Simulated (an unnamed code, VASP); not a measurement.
**Cu3O in VASP and in the unnamed code**

```
Cu O
1.0
     0.00000    2.81649    2.81649
     2.81649    0.00000    2.81649
     2.81649    2.81649    0.00000
Cu O
3 1
Direct
  0.25000 0.25000 0.25000
  0.75000 0.75000 0.75000
  0.50000 0.50000 0.50000
  0.00000 0.00000 0.00000
```

Change from the starting cell: species swapped into the NaHg3 type (Fm-3m, No. 225).

Alike in both runs: functional PBE; k mesh 14 × 14 × 14; occupations gaussian, width 0.1 eV; no spin polarisation.

The unnamed code relaxed the structure, and its values are those at the end. VASP's run is a single point on that final structure, the one shown.

|  | VASP | unnamed code |
| --- | --- | --- |
| version | VASP 6.6.1 | unnamed code |
| potentials or method | VASP PAW PBE potentials, release 64 (Cu, O) | scalar-relativistic, plane waves, PAW |
| plane-wave cutoff (eV) | 520 | 420 |
| valence electrons in the cell | 39 | 63 |

|  | VASP | unnamed code | unnamed code less VASP |
| --- | --- | --- | --- |
| gap on the k mesh at the Fermi level (eV) | none | none | - |
| pressure (GPa) | 0.1 | 0.0 | -0.13 |

A gap of «none» marks a metal or a gap that the smearing closes. The two sets of potentials don't hold the same shells in valence.

Caveats: an odd number of electrons without spin polarisation forces a metal; a magnetic or distorted state may lie lower; the run has no spin polarisation; semilocal functionals often make such compounds metallic where correlation or magnetic order opens a gap, which also shifts bond lengths.

Time and hardware:

|  | VASP | unnamed code |
| --- | --- | --- |
| wall time | not given | 50 s |
| run on | 1 core | 1 thread |
| processor | AMD EPYC 9R45 (Zen 5) | Arm Neoverse V2 |
| launch command | `mpirun -np 1 vasp_std > vasp.out` | `dft run input.yaml --threads 1 --pin off --max-ram 2560MiB --backend cpu --events-out ev --progress --plain --runs-dir out` |

Each time is that of a single run on a shared host, so it is rough. The unnamed code's time covers its whole relaxation, of 5 steps. The unnamed code was a development build. These times show the scale of the cost.
